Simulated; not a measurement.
These are results of DFT PBE, scalar-relativistic, plane waves, PAW, not measurements. Each cell gets a short relaxation within its symmetry: 420 eV, a coarse mesh through Γ, smearing of 0.2 eV, at most 16 steps to 0.08 eV/Å and 0.8 GPa. No spin polarisation. Energies are free energies per atom, good to about 0.1 eV/atom between metallic cells, end volumes are rough, and groups of ends are read at 0.1 Å.

Two trial cells of Be₆S, not yet relaxed:

A.

Space group F-43m (No. 216). a = 6.772 Å, b = 6.772 Å, c = 6.772 Å, α = 90.00°, β = 90.00°, γ = 90.00°
```csv
atom,site,symmetry,x,y,z
Be,16e,.3m,0.1044,0.3956,0.6044
Be,4b,-43m,0.5000,0.0000,0.0000
Be,4c,-43m,0.2500,0.2500,0.2500
S,4d,-43m,0.2500,0.2500,0.7500
```

B.

Space group P-31m (No. 162). a = 4.551 Å, b = 4.551 Å, c = 4.217 Å, α = 90.00°, β = 90.00°, γ = 120.00°
```csv
atom,site,symmetry,x,y,z
Be,6k,..m,0.6689,0.6689,0.2607
S,1a,-3.m,0.0000,0.0000,0.0000
```

Question: Which is lower as given, and which after relaxing?

Answer: As given, B is lower by 0.16 eV/atom. Relaxed, B is lower by 0.57 eV/atom, so the order holds. A goes from F-43m at 11.1 Å³/atom to F-43m at 13.7 Å³/atom and gains 0.25 eV/atom. B goes from P-31m at 10.8 Å³/atom to P-31m at 10.3 Å³/atom and gains 0.66 eV/atom. The closest pair in A goes from Be–S at 1.71 Å to Be–S at 1.91 Å. The closest pair in B goes from Be–S at 1.87 Å to Be–Be at 2.21 Å. At the end: counting Be atoms around S (those within 1.25 times the shortest such distance or 1.15 times the sum of covalent radii), A has S 4 and B has S 6.

Run times: of two of the runs behind this (PBE cell relaxation; inputs of 7 atoms), the shorter needed 15 s of wall time and the longer 40 s, on one thread of Intel Xeon at 2.5 GHz (Skylake/Cascade Lake). Launch command: `dft run input.yaml --threads 1 --pin off --max-ram 2560MiB --backend cpu --events-out ev --progress --plain --runs-dir out`. The hosts were shared with other jobs. The program was a development build.
